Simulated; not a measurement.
A relaxation computed with an electronic-structure code, from input to last step.

```yaml
crystal:
  lattice:
    - [4.2843134323, 0.0, 0.0]
    - [0.0, 4.2843134323, 0.0]
    - [0.0, 0.0, 3.6935946364]
  atoms:
    - { symbol: Hf, position: [0.5, 0.0, 0.0] }
    - { symbol: Hf, position: [0.0, 0.5, 0.0] }
    - { symbol: In, position: [0.5, 0.5, 0.5] }
    - { symbol: C, position: [0.0, 0.0, 0.0] }
basis:
  ecutwfc: 420
kpoints:
  mp_grid: { grid: [4, 4, 6] }
hamiltonian:
  xc: pbe
scf:
  occupations: { method: gaussian, width: 0.1 }
  lower_state_search: "off"
output:
  forces: true
  stress: true
  eigenvalues: true
relax:
  adjacent_minimum: "off"
  f_tol: 0.04
  max_steps: 70
  cell: { stress_tol: 0.4 }
```

```bash
dft run input.yaml --threads 1 --pin off --max-ram 2560MiB --backend cpu --events-out ev --progress --plain --runs-dir out
```

All numbers below come from DFT PBE, scalar-relativistic, plane waves, PAW.

Of 7 frames 6 are shown, positions in Å and forces in eV/Å; the SCF threshold varies from step to step. Steps run on the plane waves of an earlier cell, with a Pulay correction in the pressure. The basis is chosen afresh for the last frame, the zero of the energies, and at times for earlier ones too; energy and pressure step there, also at an unchanged geometry. Here that happened at step 5 (-5 meV/atom, 0.2 GPa); the frames before carry an error of that size.

```xyz
4
Lattice="4.2843 0.0000 0.0000 0.0000 4.2843 0.0000 0.0000 0.0000 3.6936" Properties=species:S:1:pos:R:3:forces:R:3 pbc="T T T" step=1 free_energy_over_end_meV_per_atom=242.64 pressure_GPa=27.43
Hf    2.1422    0.0000    0.0000    0.0000    0.0000    0.0000
Hf    0.0000    2.1422    0.0000    0.0000    0.0000    0.0000
In    2.1422    2.1422    1.8468    0.0000    0.0000    0.0000
C     0.0000    0.0000    0.0000    0.0000    0.0000    0.0000
4
Lattice="4.4731 0.0000 0.0000 0.0000 4.4731 0.0000 0.0000 0.0000 3.8768" Properties=species:S:1:pos:R:3:forces:R:3 pbc="T T T" step=2 free_energy_over_end_meV_per_atom=21.07 pressure_GPa=4.50
Hf    2.2366    0.0000    0.0000    0.0000    0.0000    0.0000
Hf    0.0000    2.2366    0.0000    0.0000    0.0000    0.0000
In    2.2366    2.2366    1.9384    0.0000    0.0000    0.0000
C     0.0000    0.0000    0.0000    0.0000    0.0000    0.0000
4
Lattice="4.4862 0.0000 0.0000 0.0000 4.4862 0.0000 0.0000 0.0000 4.0016" Properties=species:S:1:pos:R:3:forces:R:3 pbc="T T T" step=3 free_energy_over_end_meV_per_atom=6.00 pressure_GPa=1.02
Hf    2.2431    0.0000    0.0000    0.0000    0.0000    0.0000
Hf    0.0000    2.2431    0.0000    0.0000    0.0000    0.0000
In    2.2431    2.2431    2.0008    0.0000    0.0000    0.0000
C     0.0000    0.0000    0.0000    0.0000    0.0000    0.0000
4
Lattice="4.4887 0.0000 0.0000 0.0000 4.4887 0.0000 0.0000 0.0000 4.0447" Properties=species:S:1:pos:R:3:forces:R:3 pbc="T T T" step=4 free_energy_over_end_meV_per_atom=5.00 pressure_GPa=0.07
Hf    2.2443    0.0000    0.0000    0.0000    0.0000    0.0000
Hf    0.0000    2.2443    0.0000    0.0000    0.0000    0.0000
In    2.2443    2.2443    2.0223    0.0000    0.0000    0.0000
C     0.0000    0.0000    0.0000    0.0000    0.0000    0.0000
4
Lattice="4.4887 0.0000 0.0000 0.0000 4.4887 0.0000 0.0000 0.0000 4.0447" Properties=species:S:1:pos:R:3:forces:R:3 pbc="T T T" step=5 free_energy_over_end_meV_per_atom=0.17 pressure_GPa=0.30
Hf    2.2443    0.0000    0.0000    0.0000    0.0000    0.0000
Hf    0.0000    2.2443    0.0000    0.0000    0.0000    0.0000
In    2.2443    2.2443    2.0223    0.0000    0.0000    0.0000
C     0.0000    0.0000    0.0000    0.0000    0.0000    0.0000
4
Lattice="4.4866 0.0000 0.0000 0.0000 4.4866 0.0000 0.0000 0.0000 4.0659" Properties=species:S:1:pos:R:3:forces:R:3 pbc="T T T" step=7 free_energy_over_end_meV_per_atom=0.00 pressure_GPa=0.06
Hf    2.2433    0.0000    0.0000    0.0000    0.0000    0.0000
Hf    0.0000    2.2433    0.0000    0.0000    0.0000    0.0000
In    2.2433    2.2433    2.0329    0.0000    0.0000    0.0000
C     0.0000    0.0000    0.0000    0.0000    0.0000    0.0000
```

The start puts this composition into another compound's structure type, which needn't suit it. At the end the space group is P4/mmm (tolerance 0.05 Å).

The run took 37 s on 1 thread of Arm Neoverse V1 (shared host), peak memory 0.4 GiB.

The k mesh is coarse. Spin–orbit coupling is left out, which can shift energies with elements as heavy as these.